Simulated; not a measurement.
Runs of the program on GaF. It takes space group F-43m (No. 216, cubic). The conventional cell has a = 5.154 Å, b = 5.154 Å, c = 5.154 Å, α = 90.00°, β = 90.00°, γ = 90.00°. Ga (site symmetry -43m) has 4 F at 2.23 Å as nearest neighbours. Around F (site symmetry -43m) lie 4 Ga at 2.23 Å. The cell was built by a generator and needn't be a form met in nature.

```tsv
task	level	spin	cell	k mesh	cutoff (eV)	points for each segment of the path	gap on the mesh (eV)	pressure (GPa)	relaxed volume (Å³/atom)
relaxation of cell and atoms	RPBE	off	relaxed	9 × 9 × 9	420	-	(b)	0.0	24.93
band structure	BLYP	off	as given	9 × 9 × 9	420	14	1.29	(a)	-
band structure	r2SCAN	off	as given	9 × 9 × 9	500	14	(c)	12.3	-
band structure	LDA	SOC, no magnetisation	as given	7 × 7 × 7	420	14	-	8.3	-
relaxation of cell and atoms	LDA	off	relaxed	9 × 9 × 9	420	-	1.81	0.0	20.09
band structure	revPBE	off	as given	9 × 9 × 9	420	14	1.03	16.5	-
band structure	RPBE	off	as given	9 × 9 × 9	420	14	1.03	17.3	-
band structure	PBEsol	off	as given	9 × 9 × 9	420	14	0.92	10.9	-
relaxation of cell and atoms	PBEsol	off	relaxed	9 × 9 × 9	420	-	2.03	0.0	21.33
relaxation of cell and atoms	BLYP	off	relaxed	9 × 9 × 9	420	-	2.76	0.0	24.29
band structure	PBEsol	SOC, no magnetisation	as given	7 × 7 × 7	420	14	-	10.9	-
relaxation of cell and atoms	revPBE	off	relaxed	9 × 9 × 9	420	-	2.71	0.0	24.43
```

Alike in all rows: potentials or basis built-in PAW; smearing fermi-dirac 0.05 eV.

Problem. Fill in the values left out.

Solution. (a) 17.6; (b) 2.80; (c) 1.15.

Caveats: the PAW data sets come from PBE, with cores solved anew for the run's functional, which leaves a small shift of forces and pressure; the volume moved by over 15 % (some runs); odd divisions of the mesh miss points on the zone boundary, where band edges often lie, so the gap on the mesh can be too wide (some runs); the plane-wave basis is chosen anew once the cell has moved, so the energies of steps on either side of that aren't comparable (some runs); the k mesh misses the band edges, so the gap on the mesh is wider than the one along the path (some runs); so large a pressure means that the cell lies far from this level's equilibrium, or that cutoff or potentials fall short (some runs).

A k mesh can miss the band edges, and rows without SOC leave out spin-orbit coupling on Ga.

Runs at the PBE level aren't shown here.

Cost: 12 timed runs behind this (inputs of 2 atoms) took 2.1 to 13 s of wall time each (median 6.8 s), on 2 threads of Arm Neoverse V2. Of these: revPBE band structure, 2.1 s; PBEsol band structure, 2.1 s; r2SCAN band structure, 5.7 s; PBEsol cell relaxation, 8.6 s; BLYP cell relaxation, 12 s; RPBE cell relaxation, 13 s. Launch command: `dft run input.yaml --threads 2 --pin off --max-ram 5632MiB --backend cpu --events-out ev --progress --plain --runs-dir out`. The times give a sense of scale, and aren't a controlled comparison. The hosts were shared, and the program was a development build.
